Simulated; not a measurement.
**What DFT gives for Rb₂ZrBr₆**

```
Zr Rb Br
1.0
     0.00000    5.26972    5.26972
     5.26972    0.00000    5.26972
     5.26972    5.26972    0.00000
Zr Rb Br
1 2 6
Cartesian
  0.0000 0.0000 0.0000
  2.6349 2.6349 2.6349
  7.9046 7.9046 7.9046
  2.5295 5.2697 5.2697
  5.2697 2.5295 5.2697
  8.0100 5.2697 5.2697
  5.2697 8.0100 5.2697
  5.2697 5.2697 2.5295
  5.2697 5.2697 8.0100
```

The numbers come from plane-wave PAW DFT: PBE, no spin polarisation, 420 eV, 4×4×4 Γ-centred k points, fermi-dirac occupations (width 0.1 eV). Nothing was relaxed.

(1) Is there a gap, and of what kind?

(2) How is the charge shared?

(3) What does the stress say?

(4) Where is the largest force?

(5) Which orbitals make up the band edges?

Origin: a known structure type with other elements, at an estimated volume, so it need not be a known compound.

Answers

(1) The gap is 2.90 eV, indirect (the least direct gap found is 2.92 eV).

(2) Bader charges in e: Rb +0.86, Zr +2.14, Br -0.64. In the mean Zr gives up most and Br takes most.

(3) The pressure is 4.8 GPa (compression positive), so with the atoms held at these fractions the cell would first expand; the forces are large, so a full relaxation may end otherwise.

(4) The largest is on Br4 (and as large on other atoms): 1.35 eV/Å, components (1.35, 0.00, 0.00). It makes 180° with the line to a nearest neighbour, Zr1 at 2.53 Å, pointing away from it.

(5) Within 0.7 eV of the edges, the states project mainly on Br p (99 %) below the gap and on Zr d (74 %) and Br p (20 %) above it.

Cost: the run behind this (9 atoms in its input) took 77 s of wall time on one thread (processor not recorded). The program was a development build.
